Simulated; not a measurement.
# Stretching the linear Hg chain, part 2 of 3

Wanted: energy, moment and open channels of the linear Hg chain from 12 % compression to 30 % stretch.

DFT PBE, plane waves, PAW; relaxation of a chain's period (the session's first sound run).

So far. Step 2 (Relaxing the period): The cell's length comes to 3.536 Å with no moment. That is +44 % against the start, more than a small adjustment.

## Step 3: The chain at a fixed length, period over the relaxed period 0.88, k-mesh 1×1×26

This step: DFT PBE, plane waves, PAW; channels and complex bands of a perfect chain.

The period is set to 0.88 times the relaxed one: shorter bonds widen the bands.

The cell differs from the one that the last finished run ended in (c 3.536 → 3.112 Å).

File input.yaml:

```yaml
crystal:
  lattice:
    - [7.5, 0.0, 0.0]
    - [0.0, 7.5, 0.0]
    - [0.0, 0.0, 3.1120528844]
  atoms:
    - { symbol: Hg, position: [0.5, 0.5, 0.0], spin: 0.5 }
magnetization:
  spin_polarized: true
kpoints:
  mp_grid: { grid: [1, 1, 26] }
scf:
  occupations: { method: fermi_dirac, width: 0.05 }
hamiltonian:
  xc: pbe
output:
  transmission:
    e_range: [-2, 2]
    de: 0.035
    kmesh: [1, 1]
    reduced_basis: true
    leads: [[0, 0]]
  stress: true
```

Launch:

```sh
$ dft run input.yaml --threads 4 --pin off --max-ram 8192MiB --backend cpu --events-out ev --progress --plain --runs-dir out
```

Numbers of over 12 decimals in the logs are rounded to 6 here.

What it wrote:

```text
[...]
Crystal: 1 atoms, lattice volume = 175.053 Å³
Basis set: ecut = 420 eV, 3435 PW (Γ)
Bands: 15, of which v1, the nominal top of the filled ones, is band 10 counted from 1 (9 counted from 0)
Symmetry: 16 space group operations
[...]
k-points: 14 of 26
[...]
Starting moments: Σ|m| = 0.5 μB on 1 of 1 site
[...]
SCF iter  11: F=-13813.302291 eV  HF=-13813.302291 eV  |F-HF|=3.82e-11  |Δ(HF+E_count)|=   1.71e-9  Δρ=8.49e-8 (↑8.49e-8 ↓7.97e-8)  dr2=7.57e-13  dr2_m=1.07e-11  M=-0.000 μB ∫|m|=0.000 μB  ethr=1.15e-11  ⟨swp⟩=3.3  Hψ=1087  notcnv=0
SCF 1 converged in 11 iterations: F = -13813.302291 eV  dr2 = 7.57e-13
[...]
transmission: 8 of 48 steps passed
transmission: 12 of 48 steps passed
[...]
transmission: 48 of 48 steps passed
Second SCF, for the conductance: iteration 1, dr2 9.816e-10 eV
Second SCF, for the conductance: iteration 2, dr2 8.836e-10 eV
transmission: 8 of 48 steps passed
transmission: 12 of 48 steps passed
[...]
transmission: 48 of 48 steps passed
SCF converged after 11 iterations
Magnetization: -0.0000 μB (10.0000 up, 10.0000 down)
Absolute magnetization: 0.0000 μB (∫|ρ↑−ρ↓|, with the PAW one-centre terms)
[...]
Per-site moments (μB) at R_I (Å): [(-1.0525683505860663e-7, 1.283721814815)]
Free energy (F): -13813.302291 eV
[...]
Internal energy: -13813.302291 eV  (E = F + TS)
E sigma→0 (E₀):  -13813.302291 eV
Fermi energy:    -0.966125 eV
[...]
--- Stress (GPa, compression-positive) ---
       -0.093786       0.000000       0.000000
        0.000000      -0.093786       0.000000
        0.000000       0.000000       0.564921
  P = ⅓ Tr σ = 0.1258 GPa (1.258 kbar)
--- Band table (eV; the first three rows and the last of 28) ---
  k-point 0 ↑: bands = [... 6 lower, -7.5066, -7.1170, -7.1170, -5.5896, 0.5928, 0.5928, 1.9486, 3.3702, ... 1 higher]
  k-point 1 ↑: bands = [... 6 lower, -7.5051, -7.1284, -7.1284, -5.5730, 0.6229, 0.6229, 1.9707, 3.3924, ... 1 higher]
  k-point 2 ↑: bands = [... 6 lower, -7.5006, -7.1618, -7.1618, -5.5224, 0.7126, 0.7126, 2.0369, 3.4588, ... 1 higher]
  k-point 13 ↓: bands = [... 6 lower, -7.4022, -7.4018, -6.9322, -1.9325, -0.0001, 3.8553, 3.8553, 5.7615, ... 1 higher]
--- Transmission ---
  basis      : 497 plane waves across, 4 finite elements along
  points     : 1, standing for a mesh of 1 x 1
  filling    : by a second SCF (2 iterations) under fermi_dirac of width 0.025852 eV on a mesh of 1 x 1 x 83, whose Fermi level is -0.965126 eV; it warned of seeded_moment_not_kept
  energies   : 115 from -2.000000 to 1.990000 eV about the Fermi level, 0.035000 eV apart; the leads are filled to 0.000000 eV, and channels, transmission and decay are at -0.005000 eV
  crystal 0  : Hg1, at the sites [0, 0], period 3.1121 Å: whole cells are its period
    offset         : up to 0.0000 Å between an atom of the period and one for which it stands
    filled         : 0.1 meV over the level at which it is neutral
    channels       : 0.000000e0 up, 0.000000e0 down
    conductance    : 1.6198e-2 S/m² at 300 K; may be off by some 0.4 % by where its bands' edges are placed, 0.0 % from the distance to neutral
    slowest decay  : 0.0938 /Å at (0.0000, 0.0000)
```

Wall time 95 s (4 threads of AMD EPYC 7R43, shared host); peak memory 0.52 GiB; 4.8 min of CPU time.

In the SCF lines HF is the Harris–Foulkes energy and dr2 the Hartree energy of the density residual, in eV; the loop may stop once dr2 is under the threshold and the program's other checks hold. Hψ counts applications of the Hamiltonian.

This step gave:

| Item | Value |
| --- | --- |
| channels at the energy nearest the Fermi level, spin up | 0 |
| channels at the energy nearest the Fermi level, spin down | 0 |
| conductance of the lead as this run defines it | 1.18e-16 G₀ |
| slowest decay in the lead at the energy nearest the Fermi level | 0.0938 Å⁻¹ |
| band gap | 1.932 eV |

The open channels of the lead by energy, zero at the Fermi level:

| energy (eV) | spin up | spin down |
| --- | --- | --- |
| -2.000 | 1 | 1 |
| -1.790 | 1 | 1 |
| -1.615 | 1 | 1 |
| -1.405 | 1 | 1 |
| -1.195 | 1 | 1 |
| -0.985 | 1 | 1 |
| -0.810 | 0 | 0 |
| -0.600 | 0 | 0 |
| -0.390 | 0 | 0 |
| -0.215 | 0 | 0 |
| -0.005 | 0 | 0 |
| 0.205 | 0 | 0 |
| 0.415 | 0 | 0 |
| 0.590 | 0 | 0 |
| 0.800 | 0 | 0 |
| 1.010 | 1 | 1 |
| 1.185 | 1 | 1 |
| 1.395 | 1 | 1 |
| 1.605 | 3 | 3 |
| 1.815 | 3 | 3 |

At the computed energy nearest the Fermi level there are 0 spin-up and 0 spin-down channels, and the thermal average gives 1.2e-16 G₀; the gap is 1.93 eV.

## Step 4: At a set period, period over the relaxed period 0.92, k-mesh 1×1×25

The period is set to 0.92 times the relaxed one: shorter bonds widen the bands.

The cell differs from the one that the last finished run ended in (c 3.112 → 3.254 Å).

Edit input.yaml of step 3 so:

```diff
@@ -4,3 +4,3 @@
     - [0.0, 7.5, 0.0]
-    - [0.0, 0.0, 3.1120528844]
+    - [0.0, 0.0, 3.2535098337]
   atoms:
@@ -10,3 +10,3 @@
 kpoints:
-  mp_grid: { grid: [1, 1, 26] }
+  mp_grid: { grid: [1, 1, 25] }
 scf:
```

What it wrote:

```text
[...]
Crystal: 1 atoms, lattice volume = 183.010 Å³
Basis set: ecut = 420 eV, 3587 PW (Γ)
Bands: 15, of which v1, the nominal top of the filled ones, is band 10 counted from 1 (9 counted from 0)
Symmetry: 16 space group operations
[...]
k-points: 13 of 25
[...]
Starting moments: Σ|m| = 0.5 μB on 1 of 1 site
[...]
--- Transmission ---
  basis      : 497 plane waves across, 5 finite elements along
  points     : 1, standing for a mesh of 1 x 1
[...]
crystal 0  : Hg1, at the sites [0, 0], period 3.2535 Å: whole cells are its period
[...]
filled         : 0.1 meV over the level at which it is neutral
    channels       : 0.000000e0 up, 0.000000e0 down
[...]
slowest decay  : 0.1250 /Å at (0.0000, 0.0000)
[key lines of the parts left out:]
SCF converged after 11 iterations
Magnetization: 0.0000 μB (10.0000 up, 10.0000 down)
Free energy (F): -13813.321927 eV
Fermi energy:    -1.289679 eV
P = ⅓ Tr σ = 0.0238 GPa (0.238 kbar)
```

It took 1.8 min on 4 threads; peak memory 0.49 GiB; 4.9 min of CPU time.

At the computed energy nearest the Fermi level there are 0 spin-up and 0 spin-down channels, and the thermal average gives 1.1e-20 G₀; the gap is 2.52 eV.

## Step 5: At a set period, period over the relaxed period 0.96, k-mesh 1×1×24

The period is set to 0.96 times the relaxed one: shorter bonds widen the bands.

The cell differs from the one that the last finished run ended in (c 3.254 → 3.395 Å).

Edit input.yaml of step 4 so:

```diff
@@ -4,3 +4,3 @@
     - [0.0, 7.5, 0.0]
-    - [0.0, 0.0, 3.2535098337]
+    - [0.0, 0.0, 3.394966783]
   atoms:
@@ -10,3 +10,3 @@
 kpoints:
-  mp_grid: { grid: [1, 1, 25] }
+  mp_grid: { grid: [1, 1, 24] }
 scf:
```

What it wrote:

```text
[...]
Crystal: 1 atoms, lattice volume = 190.967 Å³
Basis set: ecut = 420 eV, 3747 PW (Γ)
Bands: 15, of which v1, the nominal top of the filled ones, is band 10 counted from 1 (9 counted from 0)
Symmetry: 16 space group operations
[...]
k-points: 13 of 24
[...]
Starting moments: Σ|m| = 0.5 μB on 1 of 1 site
[...]
--- Transmission ---
  basis      : 497 plane waves across, 5 finite elements along
  points     : 1, standing for a mesh of 1 x 1
[...]
crystal 0  : Hg1, at the sites [0, 0], period 3.3950 Å: whole cells are its period
[...]
filled         : 0.1 meV over the level at which it is neutral
    channels       : 0.000000e0 up, 0.000000e0 down
[...]
slowest decay  : 0.1552 /Å at (0.0000, 0.0000)
[key lines of the parts left out:]
SCF converged after 11 iterations
Magnetization: 0.0000 μB (10.0000 up, 10.0000 down)
Free energy (F): -13813.330039 eV
Fermi energy:    -1.559846 eV
P = ⅓ Tr σ = -0.0311 GPa (-0.311 kbar)
```

The job ended after 1.7 min (4 threads; peak memory 0.48 GiB).

At the computed energy nearest the Fermi level there are 0 spin-up and 0 spin-down channels, and the thermal average gives 4.1e-24 G₀; the gap is 2.82 eV.

## Step 6: The chain at a fixed length, period over the relaxed period 1, k-mesh 1×1×23

The period is set to 1.0 times the relaxed one, as the point of reference.

Edit input.yaml of step 5 so:

```diff
@@ -4,3 +4,3 @@
     - [0.0, 7.5, 0.0]
-    - [0.0, 0.0, 3.394966783]
+    - [0.0, 0.0, 3.5364237323]
   atoms:
@@ -10,3 +10,3 @@
 kpoints:
-  mp_grid: { grid: [1, 1, 24] }
+  mp_grid: { grid: [1, 1, 23] }
 scf:
```

What it wrote:

```text
[...]
Crystal: 1 atoms, lattice volume = 198.924 Å³
Basis set: ecut = 420 eV, 3891 PW (Γ)
Bands: 15, of which v1, the nominal top of the filled ones, is band 10 counted from 1 (9 counted from 0)
Symmetry: 16 space group operations
[...]
k-points: 12 of 23
[...]
Starting moments: Σ|m| = 0.5 μB on 1 of 1 site
[...]
--- Transmission ---
  basis      : 497 plane waves across, 5 finite elements along
  points     : 1, standing for a mesh of 1 x 1
[...]
crystal 0  : Hg1, at the sites [0, 0], period 3.5364 Å: whole cells are its period
[...]
filled         : 0.1 meV over the level at which it is neutral
    channels       : 0.000000e0 up, 0.000000e0 down
[...]
slowest decay  : 0.1845 /Å at (0.0000, 0.0000)
[key lines of the parts left out:]
SCF converged after 11 iterations
Magnetization: 0.0000 μB (10.0000 up, 10.0000 down)
Free energy (F): -13813.331956 eV
Fermi energy:    -1.768843 eV
P = ⅓ Tr σ = -0.0595 GPa (-0.595 kbar)
```

Elapsed: 1.7 min, on 4 threads; peak memory 0.45 GiB; 4.3 min of CPU time.

At the computed energy nearest the Fermi level there are 0 spin-up and 0 spin-down channels, and the thermal average gives 5.3e-27 G₀; the gap is 3.23 eV.

## Step 7: The chain at a fixed length, period over the relaxed period 1.04, k-mesh 1×1×22

The period is set to 1.04 times the relaxed one: longer bonds narrow the bands.

The cell differs from the one that the last finished run ended in (c 3.536 → 3.678 Å).

Edit input.yaml of step 6 so:

```diff
@@ -4,3 +4,3 @@
     - [0.0, 7.5, 0.0]
-    - [0.0, 0.0, 3.5364237323]
+    - [0.0, 0.0, 3.6778806816]
   atoms:
@@ -10,3 +10,3 @@
 kpoints:
-  mp_grid: { grid: [1, 1, 23] }
+  mp_grid: { grid: [1, 1, 22] }
 scf:
```

What it wrote:

```text
[...]
Crystal: 1 atoms, lattice volume = 206.881 Å³
Basis set: ecut = 420 eV, 4061 PW (Γ)
Bands: 15, of which v1, the nominal top of the filled ones, is band 10 counted from 1 (9 counted from 0)
Symmetry: 16 space group operations
[...]
k-points: 12 of 22
[...]
Starting moments: Σ|m| = 0.5 μB on 1 of 1 site
[...]
--- Transmission ---
  basis      : 497 plane waves across, 5 finite elements along
  points     : 1, standing for a mesh of 1 x 1
[...]
crystal 0  : Hg1, at the sites [0, 0], period 3.6779 Å: whole cells are its period
[...]
filled         : 0.1 meV over the level at which it is neutral
    channels       : 0.000000e0 up, 0.000000e0 down
[...]
slowest decay  : 0.2126 /Å at (0.0000, 0.0000)
[key lines of the parts left out:]
SCF converged after 11 iterations
Magnetization: 0.0000 μB (10.0000 up, 10.0000 down)
Free energy (F): -13813.330704 eV
Fermi energy:    -1.945902 eV
P = ⅓ Tr σ = -0.0727 GPa (-0.727 kbar)
```

Wall time 84 s (4 threads); peak memory 0.48 GiB.

At the computed energy nearest the Fermi level there are 0 spin-up and 0 spin-down channels, and the thermal average gives 1.8e-29 G₀; the gap is 3.46 eV. The change of length costs 0.001 eV a cell and leaves no moment.

## Step 8: The chain at a fixed length, period over the relaxed period 1.08, k-mesh 1×1×21

The period is set to 1.08 times the relaxed one: longer bonds narrow the bands.

The cell differs from the one that the last finished run ended in (c 3.678 → 3.819 Å).

Edit input.yaml of step 7 so:

```diff
@@ -4,3 +4,3 @@
     - [0.0, 7.5, 0.0]
-    - [0.0, 0.0, 3.6778806816]
+    - [0.0, 0.0, 3.8193376309]
   atoms:
@@ -10,3 +10,3 @@
 kpoints:
-  mp_grid: { grid: [1, 1, 22] }
+  mp_grid: { grid: [1, 1, 21] }
 scf:
```

What it wrote:

```text
[...]
Crystal: 1 atoms, lattice volume = 214.838 Å³
Basis set: ecut = 420 eV, 4197 PW (Γ)
Bands: 15, of which v1, the nominal top of the filled ones, is band 10 counted from 1 (9 counted from 0)
Symmetry: 16 space group operations
[...]
k-points: 11 of 21
[...]
Starting moments: Σ|m| = 0.5 μB on 1 of 1 site
[...]
filled         : 0.0 meV over the level at which it is neutral
    channels       : 0.000000e0 up, 0.000000e0 down
    conductance    : none, the energies end too early or step too widely for 300 K: set another output.transmission.e_range or a lower de, or, where they end at an eighth of basis.ecutwfc, a higher one
    slowest decay  : 0.2395 /Å at (0.0000, 0.0000)
[key lines of the parts left out:]
SCF converged after 11 iterations
Magnetization: 0.0000 μB (10.0000 up, 10.0000 down)
Free energy (F): -13813.327962 eV
Fermi energy:    -2.086747 eV
P = ⅓ Tr σ = -0.0777 GPa (-0.777 kbar)
```

Elapsed: 1.8 min, on 4 threads; peak memory 0.47 GiB; 4.7 min of CPU time.

At the computed energy nearest the Fermi level there are 0 spin-up and 0 spin-down channels; the gap is 3.76 eV. The change of length costs 0.004 eV a cell and leaves no moment.

## Step 9: At a set period, period over the relaxed period 1.13, k-mesh 1×1×21

The period is set to 1.13 times the relaxed one: longer bonds narrow the bands.

The cell differs from the one that the last finished run ended in (c 3.819 → 3.996 Å).

Edit input.yaml of step 8 so:

```diff
@@ -4,3 +4,3 @@
     - [0.0, 7.5, 0.0]
-    - [0.0, 0.0, 3.8193376309]
+    - [0.0, 0.0, 3.9961588175]
   atoms:
```

What it wrote:

```text
[...]
Crystal: 1 atoms, lattice volume = 224.784 Å³
Basis set: ecut = 420 eV, 4421 PW (Γ)
Bands: 15, of which v1, the nominal top of the filled ones, is band 10 counted from 1 (9 counted from 0)
Symmetry: 16 space group operations
[...]
k-points: 11 of 21
[...]
Starting moments: Σ|m| = 0.5 μB on 1 of 1 site
[...]
--- Transmission ---
  basis      : 497 plane waves across, 5 finite elements along
  points     : 1, standing for a mesh of 1 x 1
[...]
crystal 0  : Hg1, at the sites [0, 0], period 3.9962 Å: whole cells are its period
[...]
filled         : 0.1 meV under the level at which it is neutral
    channels       : 0.000000e0 up, 0.000000e0 down
[...]
slowest decay  : 0.2714 /Å at (0.0000, 0.0000)
[key lines of the parts left out:]
SCF converged after 10 iterations
Magnetization: 0.0000 μB (10.0000 up, 10.0000 down)
Free energy (F): -13813.323792 eV
Fermi energy:    -2.232774 eV
P = ⅓ Tr σ = -0.0779 GPa (-0.779 kbar)
```

Run time: 83 s. Hardware: 4 threads; peak memory 0.48 GiB; 4 min of CPU time.

Open channels of the lead against energy, zero at the Fermi level:

| energy (eV) | spin up | spin down |
| --- | --- | --- |
| -2.000 | 1 | 1 |
| -1.895 | 0 | 0 |

At the computed energy nearest the Fermi level there are 0 spin-up and 0 spin-down channels; the gap is 4.01 eV. The change of length costs 0.008 eV a cell and leaves no moment.

## Step 10: The chain at a fixed length, period over the relaxed period 1.2, k-mesh 1×1×19

The period is set to 1.2 times the relaxed one: longer bonds narrow the bands.

The cell differs from the one that the last finished run ended in (c 3.996 → 4.244 Å).

Edit input.yaml of step 9 so:

```diff
@@ -4,3 +4,3 @@
     - [0.0, 7.5, 0.0]
-    - [0.0, 0.0, 3.9961588175]
+    - [0.0, 0.0, 4.2437084787]
   atoms:
@@ -10,3 +10,3 @@
 kpoints:
-  mp_grid: { grid: [1, 1, 21] }
+  mp_grid: { grid: [1, 1, 19] }
 scf:
```

What it wrote:

```text
[...]
Crystal: 1 atoms, lattice volume = 238.709 Å³
Basis set: ecut = 420 eV, 4631 PW (Γ)
Bands: 15, of which v1, the nominal top of the filled ones, is band 10 counted from 1 (9 counted from 0)
Symmetry: 16 space group operations
[...]
k-points: 10 of 19
[...]
Starting moments: Σ|m| = 0.5 μB on 1 of 1 site
[...]
crystal 0  : Hg1, at the sites [0, 0], period 4.2437 Å: whole cells are its period
[...]
channels       : 0.000000e0 up, 0.000000e0 down
    conductance    : none, crystal 0 has no channel at the energies, or these end too early or step too widely for 300 K: set another output.transmission.e_range or a lower de, or, where they end at an eighth of basis.ecutwfc, a higher one
    slowest decay  : 0.3128 /Å at (0.0000, 0.0000)
[key lines of the parts left out:]
SCF converged after 10 iterations
Magnetization: 0.0000 μB (10.0000 up, 10.0000 down)
Free energy (F): -13813.318025 eV
Fermi energy:    -2.391058 eV
P = ⅓ Tr σ = -0.0734 GPa (-0.734 kbar)
```

Wall time 87 s (4 threads); peak memory 0.46 GiB.

At the computed energy nearest the Fermi level there are 0 spin-up and 0 spin-down channels; the gap is 4.29 eV. The change of length costs 0.014 eV a cell and leaves no moment.

[end of part 2 of 3]

[Logs are printed without paths, hosts, clocks, repeated set-up lines and the standing remarks that a program may print on its own settings, such as how far it seeks lower states.]

[Hosts, paths, dates, database ids (printed as entryN), source tags and the programs' standing remarks are cut or masked in the printed files.]
